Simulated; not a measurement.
# Energy ranking of Li₃B₂ structures

Theory: DFT PBE, scalar-relativistic, plane waves, PAW. All cells share a 420 eV cutoff and Γ-centred k meshes spaced at most about 0.3 Å⁻¹ (about 0.25 or finer for metals, 2π included). No spin polarisation.

Energies over the elements count from the elements' standard structures at the same level, with no fitted energy shifts.

These are static total energies at zero pressure. Larger cells and other orderings weren't all tried, so the list isn't exhaustive.

Invented guesses were relaxed alike, and ends that match in structure were merged. ΔE counts from the first row. Coordination counts B atoms around Li (those within 1.25 times the shortest such distance or 1.15 times the sum of covalent radii; a plus sign parts nearer from farther groups; the shortest distance is added where it is long for a bond; a slash parts the counts of unlike sites). The ends were matched against large subsets of the Crystallography Open Database and the Materials Project, so a missing match doesn't prove that a structure is unreported.

```
#                                        reached from  type and space group  atoms  Å³/atom       coordination  ΔE (meV/atom)  gap on mesh (eV)  in databases
1                        random cell without symmetry         Cmmm (No. 65)      5     12.4  Li 4/4 from 2.6 Å              0              0.00      no match
2                                 Mg2Sb3 type (P-3m1)       P-3m1 (No. 164)      5     13.0             Li 1/6            248              0.00      no match
3                                         random cell      P6/mmm (No. 191)      5     13.5  Li 2+4 from 2.5 Å            265              0.00      no match
4  a relaxed cell, shaken at random and relaxed again      I4/mmm (No. 139)      5      9.2             Li 4/8            583              0.00      no match
5                        anti-tetradymite type (R-3m)        R-3m (No. 166)      5      9.6             Li 3/6            853              0.00      no match
6                                         random cell       Pm-3m (No. 221)      5     13.7               Li 2           1232              0.00      no match
7                                  Mg3P2 type (Pn-3m)       Pn-3m (No. 224)     10     15.2               Li 4           1310              0.00      no match
```

The lowest: Space group Cmmm (No. 65), orthorhombic, a = 3.135 Å, b = 9.847 Å, c = 4.006 Å. Li on a site of symmetry m2m is surrounded by 4 B at 2.38 Å, 2 Li at 2.56 Å and 5 Li at 2.90–2.93 Å; Li on a site of symmetry mmm is surrounded by 4 B at 2.58 Å and 8 Li at 2.93 Å; around B lie 2 B at 1.57 Å, 4 Li at 2.38 Å and 2 Li at 2.58 Å. Its energy over the elements is −0.08 eV/atom. Whether it is stable depends on the other phases of the system, which aren't compared here. An observed structure of this formula, if there is one, may be missing.

```cif
data_structure
_symmetry_space_group_name_H-M 'Cmmm'
_symmetry_Int_Tables_number 65
_cell_length_a 3.1350
_cell_length_b 9.8472
_cell_length_c 4.0060
_cell_angle_alpha 90.000
_cell_angle_beta 90.000
_cell_angle_gamma 90.000
_cell_volume 123.67
loop_
_atom_site_label
_atom_site_type_symbol
_atom_site_symmetry_multiplicity
_atom_site_Wyckoff_symbol
_atom_site_fract_x
_atom_site_fract_y
_atom_site_fract_z
_atom_site_occupancy
Li1 Li 4 j 0.00000 0.85260 0.50000 1
Li2 Li 2 b 0.50000 0.00000 0.00000 1
B1 B 4 e 0.75000 0.75000 0.00000 1
```

The second: Space group P-3m1 (No. 164), trigonal, a = 3.307 Å, c = 6.884 Å. Li on a site of symmetry 3m has 1 B at 2.21 Å; around Li on a site of symmetry -3m lie 6 B at 1.91 Å; B has 3 Li at 1.91 Å, 3 B at 1.92 Å and 1 Li at 2.21 Å. Counting B atoms around Li, the first has Li 4/4 from 2.6 Å and the second has Li 1/6. The first holds B–B chains (shortest 1.57 Å); the second holds B–B nets (shortest 1.92 Å). Cells relaxed within their symmetry can be saddle points.

```
CELL_PARAMETERS angstrom
3.30723 0.00000 0.00000
-1.65361 2.86414 0.00000
0.00000 0.00000 6.88381
ATOMIC_POSITIONS crystal
Li 0.33333 0.66667 0.69103
Li 0.66667 0.33333 0.30897
Li 0.00000 0.00000 0.00000
B 0.33333 0.66667 0.01153
B 0.66667 0.33333 0.98847
```

Some candidate types were left out of the draw beforehand, so a known form may be missing.
